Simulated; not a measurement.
The system is VAs.

```xyz
2
Lattice="3.0681 0.0000 0.0000 0.0000 3.0681 0.0000 0.0000 0.0000 3.0681" Properties=species:S:1:pos:R:3 pbc="T T T"
V     0.0000    0.0000    0.0000
As    1.5341    1.5341    1.5341
```

The cell was built by a generator and needn't be a form met in nature.

Base run:

* Program: an electronic-structure code
* Functional: PBE
* Potentials or basis: built-in PAW
* Cutoff: 420 eV (not typed: the program's choice for these potentials)
* k mesh: 7 × 7 × 7
* Occupations: fermi-dirac, width 0.05 eV
* Spin: collinear spin, ferromagnetic start
* Starting moments: [2.0, 0.0] μB
* Fixed moment: 2 μB

Its results: pressure 8.5 GPa; site moments V +1.69; As -0.02 μB.

Question: After a change of settings the same cell gave: pressure 12.7 GPa; site moments V +2.06; As +0.01 μB. Which change was it?
A. fixed moment from 2 μB to 1.5 μB; moments at the start from [2.0, 0.0] to [1.5, 0.0]
B. fixed moment from 2 μB to 0.5 μB; moments at the start from [2.0, 0.0] to [0.5, 0.0]
C. fixed moment from 2 μB to 2.5 μB; moments at the start from [2.0, 0.0] to [2.5, 0.0]
D. fixed moment from 2 μB to 3 μB; moments at the start from [2.0, 0.0] to [3.0, 0.0]

Answer: C.

Caveats: the total moment is fixed, so each spin has its own Fermi level; the thresholds are loose for stress.

Time and hardware: 8 timed runs behind this (PBE single point; inputs of 2 atoms) took 0.96 to 2.4 s of wall time each (median 1 s), on 2 threads of Arm Neoverse V2. Launch command: `dft run input.yaml --threads 2 --pin off --max-ram 5632MiB --backend cpu --events-out ev --progress --plain --runs-dir out`. The hosts were shared with other jobs. The program was a development build.
